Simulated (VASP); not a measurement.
Set up this calculation in VASP 6.6.1, as the native input.

```yaml
Task: density of states
Functional: PBE
Potentials_or_basis: VASP PAW PBE potentials, release 64 (Al, Ga_d, N)
Cutoff: 520 eV
k_mesh: 10 × 10 × 4
Occupations: gaussian, width 0.03 eV
Spin: no spin polarisation
k_mesh_for_the_DOS: 15 × 15 × 6
Occupations_for_the_DOS: tetrahedron
Further_INCAR_settings: ALGO = Normal; EDIFF = 1e-06; NBANDS = 26
```

The system is Al2GaN3.

```xyz
6
Lattice="3.1468 0.0000 0.0000 -1.5734 2.7253 0.0000 0.0000 0.0000 7.7094" Properties=species:S:1:pos:R:3 pbc="T T T"
Al    1.5734    0.9084    5.1168
Al    0.0000    1.8168    2.5888
Ga    1.5734    2.7253    0.0026
N     1.5734    0.9084    7.0131
N     0.0000    1.8168    4.4976
N     1.5734    2.7253    1.9811
```

The cell was built by a generator and needn't be a form met in nature.

These files were run (other wordings do the same):

POSCAR

```
Al2GaN3                                 
1.0
    3.1468487241     -0.0000000000     -0.0000000000
   -1.5734243570      2.7252509346      0.0000000000
    0.0000000000      0.0000000000      7.7093635823
  Al              Ga              N             
     2     1     3
Direct
     0.6666666699999979    0.3333333300000021    0.6637150573260266
     0.3333333300000021    0.6666666699999979    0.3357995230209938
     1.0000000000000000    1.0000000000000000    0.0003330551778641
     0.6666666699999979    0.3333333300000021    0.9096908526168991
     0.3333333300000021    0.6666666699999979    0.5833931686758163
     1.0000000000000000    1.0000000000000000    0.2569710631823945
```

INCAR.step1

```
SYSTEM = Al2GaN3
ALGO = Normal ; EDIFF = 1E-6
ENCUT = 520 ; GGA = PE
ISIF = 2 ; ISMEAR = 0
KPAR = 4 ; LASPH = .TRUE.
LCHARG = .TRUE. ; LREAL = .FALSE.
LWAVE = .FALSE. ; NBANDS = 26
NELM = 60 ; PREC = Accurate
SIGMA = 0.03
```

KPOINTS.step1

```
k-points
0
G
  10 10 4
  0 0 0
```

INCAR.step2

```
SYSTEM = Al2GaN3
ALGO = Normal ; EDIFF = 1E-6
ENCUT = 520 ; GGA = PE
ICHARG = 11 ; ISIF = 2
ISMEAR = -5 ; KPAR = 4
LASPH = .TRUE. ; LCHARG = .FALSE.
LORBIT = 11 ; LREAL = .FALSE.
LWAVE = .FALSE. ; NBANDS = 26
NEDOS = 2001 ; NELM = 60
PREC = Accurate ; SIGMA = 0.03
```

KPOINTS.step2

```
k-points
0
G
  15 15 6
  0 0 0
```

Potentials or basis: VASP PAW PBE potentials, release 64 (Al, Ga_d, N).

Run with:

```console
$ cat potpaw_PBE.64/Al/POTCAR potpaw_PBE.64/Ga_d/POTCAR potpaw_PBE.64/N/POTCAR > POTCAR
$ cp INCAR.step1 INCAR
$ cp KPOINTS.step1 KPOINTS
$ mpirun -np 4 vasp_std > vasp.out
$ cp INCAR.step2 INCAR
$ cp KPOINTS.step2 KPOINTS
$ mpirun -np 4 vasp_std > vasp.out
```

It gave:

The valence electrons inside the program's atomic spheres are Al 0.79; Ga 11.87; N 3.78, 3.83, 3.80.

It took 88 s on 4 MPI ranks on Intel(R) Xeon(R) Platinum 8259CL CPU @ 2.50GHz (Skylake/Cascade Lake), on a shared host, peak memory 0.34 GiB a rank.
